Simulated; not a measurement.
Calculated electric field gradients for TiGe2 at a changed volume

The cell is a COD entry, relaxed with PBE at fixed cell and then changed (volume scaled by 0.98, ions relaxed).

Space group Fddd:1 (No. 70); a = 4.9962, b = 8.5363, c = 8.8045 Å.

```csv
site,Wyckoff,site symmetry,x,y,z
Ti,8a,222,0.0000,0.0000,0.0000
Ge,16g,..2,0.5000,0.5000,0.6700
```

One atom of each set is listed; the run and its k-mesh use a cell of 6 atoms with edges of 6.13, 5.06, 4.95 Å.

All values are calculated (DFT, PBE, plane waves and PAW, scalar-relativistic, 420 eV cutoff, Γ-centred 12×12×12 k-points, Fermi–Dirac smearing 0.05 eV), not measured.

Conventions: |V_zz| ≥ |V_yy| ≥ |V_xx|, η = (V_xx − V_yy)/V_zz, C_Q = eQV_zz/h.

⁴⁷Ti: I = 5/2, Q = 302.0 mb; ⁷³Ge: I = 9/2, Q = -196.0 mb. Nuclear quadrupole moments: year-2017 set (Pyykkö).

```
site  atoms                               first shell  V_zz (10²¹ V/m²)     η  C_Q (MHz)
  Ti      2                      10 Ge at 2.57–2.91 Å             -3.37  0.67      -24.6
  Ge      4  5 Ti at 2.57–2.91 Å, 9 Ge at 2.60–3.31 Å            -12.00  0.25       56.9
```

With no gap above 0.1 eV, as in a metal, the gradients converge slowly in k; expect changes of a tenth or more on a denser mesh. At this changed cell the PBE pressure is 5 GPa.

The relaxation (2 steps) took 2.2 min of wall time (2.1 min of CPU time) and 1.4 GiB at its peak, on 1 thread of Intel Xeon Platinum 8488C (Sapphire Rapids) (x86_64; 16 cores open to the job, memory cap 3.0 GiB, no GPU), a shared host with a load of 0.3 a core.
